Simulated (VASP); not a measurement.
# From VASP inputs to the unnamed code: ZnO (zincblende)

INCAR

```
METAGGA = R2SCAN
ISIF = 3
NELM = 120
LASPH = .TRUE.
ALGO = Normal
NBANDS = 16
NSW = 40
ENCUT = 600
LCHARG = .FALSE.
PREC = Accurate
LREAL = .FALSE.
ISMEAR = -1
EDIFF = 1E-7
SIGMA = 0.02
EDIFFG = -5E-3
IBRION = 2
LWAVE = .FALSE.
```

KPOINTS

```
KPOINTS created by Atomic Simulation Environment
0
Gamma
8 8 8
0 0 0
```

POSCAR

```
Zn O
 1.0000000000000000
    -0.0000000000000000    2.3090895432072949    2.3090895432072949
     2.3090895432072949   -0.0000000000000000    2.3090895432072949
     2.3090895432072949    2.3090895432072949    0.0000000000000000
 Zn  O
   1   1
Cartesian
 -0.0000000000000000  0.0000000000000000  0.0000000000000000
  1.1545447716036474  1.1545447716036474  1.1545447716036474
```

VASP ran with the recommended PBE PAW datasets (18 valence electrons in the cell).

**Question.** Write an unnamed-code input for this cell and level of theory.

**Answer.** 

```yaml
crystal:
  lattice:
    - [0.0, 2.3090895432, 2.3090895432]
    - [2.3090895432, 0.0, 2.3090895432]
    - [2.3090895432, 2.3090895432, 0.0]
  atoms:
    - { symbol: Zn, position: [0.0, 0.0, 0.0] }
    - { symbol: O, position: [0.25, 0.25, 0.25] }
kpoints:
  mp_grid: { grid: [8, 8, 8] }
hamiltonian:
  xc: r2scan
scf:
  occupations: { method: fermi_dirac, width: 0.02 }
relax:
  f_tol: 0.005
  cell: {}
```

Other inputs would serve too.

|  | VASP | unnamed code |
| --- | --- | --- |
| relaxed cell vector lengths | 3.225, 3.225, 3.225 Å | 3.219, 3.219, 3.219 Å |
| relaxed cell volume | 23.71 Å³ | 23.59 Å³ |

Datasets and cutoffs are each program's own. VASP's cell holds 18 valence electrons and the unnamed code's 18.
